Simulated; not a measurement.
Geometry optimisation, DFT PBEsol, scalar-relativistic, plane waves, PAW.

Input file:

```yaml
crystal:
  lattice:
    - [5.501291, 0.0, 0.0]
    - [0.0, 5.501291, 0.0]
    - [0.0, 0.0, 18.835]
  atoms:
    - { symbol: Pd, position: [0.25, 0.25, 0.0530926] }
    - { symbol: Pd, position: [0.75, 0.25, 0.0530926] }
    - { symbol: Pd, position: [0.25, 0.75, 0.0530926] }
    - { symbol: Pd, position: [0.75, 0.75, 0.0530926] }
    - { symbol: Pd, position: [0.0, 0.0, 0.1563578] }
    - { symbol: Pd, position: [0.5, 0.0, 0.1563578] }
    - { symbol: Pd, position: [0.0, 0.5, 0.1563578] }
    - { symbol: Pd, position: [0.5, 0.5, 0.1563578] }
    - { symbol: Pd, position: [0.25, 0.25, 0.259623] }
    - { symbol: Pd, position: [0.75, 0.25, 0.259623] }
    - { symbol: Pd, position: [0.25, 0.75, 0.259623] }
    - { symbol: Pd, position: [0.75, 0.75, 0.259623] }
    - { symbol: Pd, position: [0.0, 0.0, 0.3628882] }
    - { symbol: Pd, position: [0.5, 0.0, 0.3628882] }
    - { symbol: Pd, position: [0.0, 0.5, 0.3628882] }
    - { symbol: Pd, position: [0.5, 0.5, 0.3628882] }
    - { symbol: H, position: [0.498069, 0.5010414, 0.4547385] }
basis:
  ecutwfc: 420.0
kpoints:
  mp_grid: { grid: [2, 2, 1] }
hamiltonian:
  xc: pbesol
scf:
  occupations: { method: fermi_dirac, width: 0.1 }
  lower_state_search: "off"
relax:
  f_tol: 0.08
  max_steps: 25
  adjacent_minimum: "off"
  constraints: [{ sites: [0, 1, 2, 3] }]
```

Command:

```bash
$ dft run input.yaml --threads 2 --pin off --max-ram 5120MiB --backend cpu --events-out ev --progress --plain --runs-dir out
```

Where does it end, and by what steps?

It converged. The threshold is loose, so the end isn't yet a minimum. The force dipped under the threshold on the way, but the program's further checks kept it going. Limits of this set-up: coarse k mesh, thin slab, slab without dipole correction, odd electron count without spin. After 17 steps the energy has fallen by 0.685 eV; H17 moved furthest, 1.57 Å. Joined: Pd15–H17.

```tsv
step	energy less start (eV)	largest force component (eV/Å)	accepted
0	0.0000	1.857	yes
1	-0.2221	0.231	yes
2	-0.2299	0.051	yes
3	-0.2304	0.005	yes
4	-0.2304	0.006	yes
5	-0.2304	0.008	yes
6	-0.2309	0.016	yes
7	-0.2327	0.050	yes
8	-0.2347	0.044	yes
9	-0.2380	0.057	yes
10	-0.2560	0.280	yes
11	-0.2913	0.228	yes
12	-0.3487	0.284	yes
13	-0.4477	0.402	yes
14	-0.5756	0.438	yes
15	-0.6558	0.292	yes
16	-0.6819	0.102	yes
17	-0.6851	0.027	yes
```

```xyz
17
Lattice="5.5013 0.0000 0.0000 0.0000 5.5013 0.0000 0.0000 0.0000 18.8350" Properties=species:S:1:pos:R:3
Pd 1.375 1.375 1.000
Pd 4.126 1.375 1.000
Pd 1.375 4.126 1.000
Pd 4.126 4.126 1.000
Pd 0.004 0.001 2.914
Pd 2.748 0.001 2.913
Pd -0.002 2.752 2.931
Pd 2.753 2.752 2.932
Pd 1.376 1.375 4.874
Pd 4.127 1.370 4.868
Pd 1.376 4.136 4.872
Pd 4.127 4.139 4.868
Pd -0.003 0.007 6.810
Pd 2.759 0.007 6.808
Pd -0.003 2.757 6.813
Pd 2.757 2.757 6.813
H 1.376 2.874 7.795
```

Run time: 3.6 min on 2 threads of Intel(R) Xeon(R) Platinum 8259CL CPU @ 2.50GHz (Skylake/Cascade Lake), on a shared host, peak memory 1.3 GiB.
